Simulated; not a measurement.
# Structures of NaRu$_{3}$: which is lowest?

Plane-wave DFT with scalar-relativistic PAW potentials, cutoff 420 eV, Γ-centred meshes chosen by cell and gap, Gaussian smearing with energies taken to zero width. Every cell was relaxed (cell and atoms) in a run of its own, within the symmetry of its start. Functional: PBE.

Relaxed structures (starts from databases or built by putting these elements on another compound's sites):
A. Fm-3m, 4 atoms in the computed cell, a = 6.156 Å; sites (symmetry × multiplicity) Na m-3m × 4, Ru -43m × 8 + m-3m × 4; start: built
B. I4/mmm, 4 atoms in the computed cell, a = 3.866 Å, c = 7.827 Å; sites (symmetry × multiplicity) Na 4/mmm × 2, Ru -4m2 × 4 + 4/mmm × 2; start: built

Task: Rank them by energy. Could pressure change the order?

Result:
```tsv
structure	group	E − E(lowest) (meV/atom)	V (Å³/atom)	gap on mesh (eV)
A	Fm-3m	0.0	14.58	0.00
B	I4/mmm	18.5	14.63	0.00
```

A is lowest, 19 meV/atom under B. The two lowest differ in volume by under 3 %, too little for a first-order estimate of what pressure does to that pair (other pairs aren't weighed here); with rigid cells even 3 % in favour of the higher one would need about 7 GPa. Other structures may lie lower than all of these, and vibrations aren't counted.

Run times: of two timed runs behind this (PBE cell relaxation; inputs of 4 atoms), the shorter took 34 s of wall time and the longer 4.8 min, on one thread of Arm Neoverse V2. Launch command: `dft run input.yaml --threads 1 --pin off --max-ram 2560MiB --backend cpu --events-out ev --progress --plain --runs-dir out`. The hosts were shared, so the times are rough. The program was a development build.
